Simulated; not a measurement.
Sc3GaN4 as one 8-atom ordering (Pm) on the wurtzite lattice (it has left that coordination) at its r2SCAN geometry, run at 2 levels of theory. The calculation is non-magnetic, and the structure need not be a phase that has been made.

The PBE+SOC input:
```yaml
crystal:
  lattice:
    - [4.5197168948, 0.0, -0.0012802142]
    - [0.0, 3.5930987596, 0.0]
    - [-0.0013744817, 0.0, 6.3212908063]
  atoms:
    - { symbol: Ga, position: [0.0407667709, 0.0, 0.6631031571] }
    - { symbol: Sc, position: [0.0603278501, 0.5, 0.1662428894] }
    - { symbol: Sc, position: [0.5571307132, 0.5, 0.8277261618] }
    - { symbol: Sc, position: [0.5589921689, 0.0, 0.3419645623] }
    - { symbol: "N", position: [0.5826514073, 0.0, 0.6669169365] }
    - { symbol: "N", position: [0.564956325, 0.5, 0.1656456097] }
    - { symbol: "N", position: [0.0684080752, 0.5, 0.8222770324] }
    - { symbol: "N", position: [0.0667666893, 0.0, 0.3461236508] }
kpoints:
  mp_grid: { grid: [6, 8, 4] }
  band_path:
    path:
      - [0.0, 0.0, 0.0]
      - [0.0, 0.5, 0.0]
      - [0.0, 0.5, 0.5]
      - [0.0, 0.0, 0.5]
      - [-0.5, 0.0, 0.5]
      - [-0.5, 0.5, 0.5]
      - [-0.5, 0.5, 0.0]
      - [-0.5, 0.0, 0.0]
      - [0.0, 0.328125, 0.0]
    npoints: 1
hamiltonian:
  xc: pbe
scf:
  occupations: { method: fermi_dirac, width: 0.02 }
  n_extra_bands: 12
magnetization:
  noncollinear: true
  spin_orbit: true
output:
  forces: true
  stress: true
  eigenvalues: true
```

Main results, then, where recorded, the levels near the gap in eV from the Fermi energy (columns number the bands from 0), one row a point of the path (Γ, Z, D, B, A, E, C₂, Y₂, Γ–Z (0.66)):
```
Crystal: 8 atoms, lattice volume = 102.656 Å³
Symmetry: 2 space group operations + 2 with time reversal
Magnetic group: BNS 6.19 (UNI 26)
```
```
Basis set: ecut = 420 eV, 2007 PW (Γ)
Bands: 78, of which v1, the nominal top of the filled ones, is band 66 counted from 1 (65 counted from 0)
k-points: 70 of 192 (time reversal used)
Free energy (F): -11737.554750 eV
Fermi energy:    10.878356 eV
--- Forces (eV/Å), atoms counted from 1 ---
  atom   1  Ga      0.09315      0.00000      0.02457
  atom   2  Sc    -0.01021      0.00000    -0.01953
  atom   3  Sc    -0.02067      0.00000      0.02057
  atom   4  Sc    -0.01438      0.00000    -0.01480
  atom   5  N     -0.08441      0.00000      0.00374
  atom   6  N       0.00737      0.00000      0.00016
  atom   7  N       0.01631      0.00000      0.16115
  atom   8  N       0.01286      0.00000    -0.17572
--- Stress (GPa, compression-positive) ---
        2.724066       0.000000      -0.007069
        0.000000       2.534947       0.000000
       -0.007070       0.000000       2.624277
  P = ⅓ Tr σ = 2.6278 GPa (26.278 kbar)
```
```tsv
band_58	band_59	band_60	band_61	band_62	band_63	band_64	band_65	band_66	band_67	band_68	band_69	band_70	band_71
-2.635	-2.635	-2.176	-2.176	-1.510	-1.510	-0.586	-0.586	0.892	0.892	1.467	1.467	2.148	2.148
-2.271	-2.271	-1.832	-1.832	-1.631	-1.631	-1.520	-1.520	0.773	0.773	1.177	1.177	1.788	1.788
-2.398	-2.398	-1.951	-1.951	-1.467	-1.467	-1.466	-1.466	1.310	1.310	1.655	1.655	1.850	1.850
-2.383	-2.383	-1.883	-1.883	-1.577	-1.577	-1.181	-1.181	1.506	1.506	1.765	1.765	2.395	2.395
-2.741	-2.741	-2.647	-2.647	-2.390	-2.390	-1.859	-1.859	2.471	2.471	3.245	3.245	3.448	3.448
-2.366	-2.366	-2.234	-2.234	-1.854	-1.854	-1.264	-1.264	1.734	1.734	2.589	2.589	2.619	2.619
-2.608	-2.608	-2.479	-2.479	-2.113	-2.113	-1.133	-1.133	2.123	2.123	2.358	2.358	2.373	2.373
-2.951	-2.951	-2.907	-2.907	-2.031	-2.031	-1.919	-1.919	2.242	2.242	2.561	2.561	3.448	3.448
-2.200	-2.198	-2.110	-2.108	-1.496	-1.485	-1.470	-1.468	0.574	0.575	1.362	1.370	1.723	1.724
```

PBE+SOC gives an indirect gap of 1.16 eV, from Γ to Γ–Z (0.66 of the way from Γ); the least direct gap is 1.48 eV at Γ.

r2SCAN. Against the first input these blocks differ (the band path and keys that only write files left aside):
```yaml
hamiltonian:
  xc: r2scan
scf:
  occupations: { method: fixed }
  n_extra_bands: 6
```
(magnetization left out)

```
Basis set: ecut = 500 eV, 2623 PW (Γ)
Bands: 39, of which v1, the nominal top of the filled ones, is band 33 counted from 1 (32 counted from 0)
k-points: 70 of 192 (time reversal used)
Free energy (F): -11764.085119 eV
Fermi energy:    10.110248 eV
--- Forces (eV/Å), atoms counted from 1 ---
  atom   1  Ga      0.00017      0.00000    -0.00085
  atom   2  Sc      0.00004      0.00000      0.00006
  atom   3  Sc      0.00006      0.00000    -0.00064
  atom   4  Sc    -0.00004      0.00000      0.00155
  atom   5  N     -0.00015      0.00000    -0.00096
  atom   6  N       0.00002      0.00000      0.00082
  atom   7  N       0.00001      0.00000      0.00085
  atom   8  N     -0.00004      0.00000    -0.00082
--- Stress (GPa, compression-positive) ---
       -0.002563       0.000000       0.000404
        0.000000      -0.005799       0.000000
        0.000407       0.000000      -0.002327
  P = ⅓ Tr σ = -0.0036 GPa (-0.036 kbar)
```
```tsv
band_29	band_30	band_31	band_32	band_33	band_34	band_35
-2.088	-1.604	-0.942	0.000	1.856	2.454	3.136
-1.700	-1.269	-1.081	-0.963	1.732	2.136	2.741
-1.824	-1.383	-0.901	-0.901	2.281	2.601	2.820
-1.839	-1.323	-0.972	-0.603	2.495	2.800	3.371
-2.202	-2.116	-1.836	-1.283	3.473	4.294	4.477
-1.821	-1.686	-1.309	-0.666	2.708	3.584	3.608
-2.079	-1.937	-1.577	-0.529	3.091	3.332	3.344
-2.425	-2.379	-1.481	-1.342	3.238	3.552	4.461
-1.650	-1.558	-0.936	-0.881	1.522	2.306	2.710
```

The r2SCAN gap is indirect, 1.52 eV (Γ to Γ–Z (0.66 of the way from Γ)), below the direct gap of 1.86 eV at Γ. The mean stress is close to zero (0.00 GPa).

Totals of different functionals, or with and without spin-orbit coupling, can't be compared.

Only the levels marked +SOC include spin-orbit coupling.

Timing: 5 timed runs behind this (inputs of 8 atoms) needed 12 to 75 s of wall time each (median 62 s), on 4 threads of Arm Neoverse V2. For example: PBE band structure, 12 s; r2SCAN single point, 18 s; PBE relaxation, 68 s; r2SCAN relaxation, 75 s. Launch command: `dft run input.yaml --threads 4 --pin off --max-ram 6451MiB --backend cpu --events-out ev --progress --plain --runs-dir out`. This isn't a like-for-like benchmark. The hosts were shared, so the times are rough. The program was a development build.
